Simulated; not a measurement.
# Mg₃P₂O₈ — 17O NMR of the central transition

Cell: a refined structure from the COD, its atoms then relaxed with PBE in this cell.

Space group P2_1/c (No. 14); a = 5.0710, b = 8.2820, c = 8.8316 Å, β = 120.93°.

```
site  Wyckoff  site symmetry       x       y       z
 Mg1       4e              1  0.4893  0.1428  0.3922
 Mg5       2b             -1  0.5000  0.0000  0.0000
   P       4e              1  0.8387  0.1948  0.8019
 O11       4e              1  0.7662  0.1449  0.9455
 O15       4e              1  0.1878  0.1979  0.8764
 O19       4e              1  0.6847  0.3644  0.7405
 O23       4e              1  0.6919  0.0745  0.6451
```

One atom of each set is listed.

Computed with an electronic-structure code: DFT, r2SCAN, plane waves and PAW, scalar-relativistic, 500 eV cutoff, Γ-centred 5×3×3 k-points, Fermi–Dirac smearing 0.02 eV.

17O has I = 5/2 and Q = -25.58 mb (Pyykkö 2018); at 11.7 T its Larmor frequency is ν₀ = 67.6 MHz. Only the quadrupole interaction is simulated: positions count from each site's isotropic chemical shift, and J coupling is left out, as are shift anisotropy and dipolar coupling, which fast spinning averages.

Q: What does the 17O spectrum (fast magic-angle spinning) show for each site?

A: 

```
site                                              first shell  C_Q (MHz)     η  P_Q (MHz)  δ_QIS (ppm)  breadth (kHz)
 O11                       1 P at 1.55 Å, 2 Mg at 2.04–2.15 Å      -5.51  0.17       5.53        -40.2           6.09
 O15                       1 P at 1.54 Å, 2 Mg at 1.97–2.15 Å      -5.65  0.44       5.83        -44.6           6.99
 O19  1 P at 1.56 Å, 2 Mg at 2.04–2.15 Å; also 1 Mg at 3.27 Å      -5.65  0.24       5.71        -42.8           6.57
 O23                       1 P at 1.55 Å, 2 Mg at 1.97–2.00 Å      -5.58  0.40       5.73        -43.2           6.76
```

δ_QIS = −(ν_Q²/30ν₀²)[I(I+1) − 3/4](1 + η²/3) × 10⁶ ppm with ν_Q = 3|C_Q|/[2I(2I−1)]; it falls as 1/B₀² in ppm, and the breadth as 1/B₀ in kHz.

At O11, O15, O19 and O23 V_zz points along its shortest bond, to P (within 6°) in each case.

The largest force is 0.5 eV/Å, so the atoms aren't at the calculated equilibrium and relaxing them would move these values.

The run took 1.9 min of wall time (1.9 min of CPU time) and 1.6 GiB at its peak, on 1 thread of Arm Neoverse V2 (aarch64; 8 cores open to the job, memory cap 3.0 GiB, no GPU), a shared host with a load of 0.7 a core.
